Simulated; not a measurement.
In CdO (rock salt type) the Cd atom of the primitive cell, with all its periodic images, is moved by 0.06 Å along [111].

```xyz
2
Lattice="0.0000 2.3900 2.3900 2.3900 0.0000 2.3900 2.3900 2.3900 0.0000" Properties=species:S:1:pos:R:3 pbc="T T T"
Cd    0.0346    0.0346    0.0346
O     2.3900    2.3900    2.3900
```

These are results of HSE06, plane waves, PAW datasets (generated soft set 1), not measurements.

Cutoff 420 eV; exchange singularity: regularized; k-mesh 4×4×4 Γ-centred; Fermi–Dirac smearing of 0.05 eV; no spin polarisation.

(1) What force results?

Answers

(1) The force on it along the displacement is -0.1303 eV/Å, a force constant of 2.17 eV/Å². The cell stands under a pressure of -5.9 GPa, which shifts the constant from its value at the relaxed volume.

| atom | Fx (eV/Å) | Fy (eV/Å) | Fz (eV/Å) |
| --- | --- | --- | --- |
| Cd1 | -0.0752 | -0.0752 | -0.0752 |
| O2 | 0.0752 | 0.0752 | 0.0752 |

The k-mesh is coarse, so these values belong to this mesh and can lie far from the converged ones.
